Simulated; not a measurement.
A crystal relaxed with r2SCAN in a PAW code has space group R-3m:H (No. 166) and a = 3.927 Å, c = 20.638 Å.

```tsv
atom	site	x	y	z
Na	3a	0.0000	0.0000	0.0000
Xx	3b	0.6667	0.3333	0.8333
Se	6c	0.3333	0.6667	0.9065
```

With r2SCAN the valence top lies at Γ and the conduction bottom at F, 1.65 eV higher; the smallest vertical gap, at Γ, is 2.31 eV. PBE gives an indirect gap of 1.28 eV, from Γ to F; the least direct gap is 1.93 eV at Γ. The LDA gap is indirect, 1.16 eV (Γ to F), below the direct gap of 1.82 eV at Γ. Meshes: r2SCAN 8×8×8, PBE 8×8×8, LDA 8×8×8.

Question: Which element is Xx?
A. Y
B. Sc
C. Lu
D. La

Answer: B. Xx is Sc: NaScSe2 as one 4-atom ordering (R-3m) on the rocksalt lattice. Na is surrounded by 6 Se at 2.98 Å; Sc is surrounded by 6 Se at 2.72 Å; Se is surrounded by 3 Sc at 2.72 Å and 3 Na at 2.98 Å.

No spin polarisation and no zero-point or thermal motion; the cell was built from a prototype and may be hypothetical.

Spin-orbit coupling is left out.

Wall-clock times with 4 atoms in the input: LDA single point, 5.7 s; PBE band structure, 7.2 s; r2SCAN single point, 13 s; PBE relaxation, 15 s; r2SCAN relaxation, 70 s. They ran on 2 threads of Arm Neoverse V2. This isn't a like-for-like benchmark. The hosts were shared with other jobs. The program was a development build.
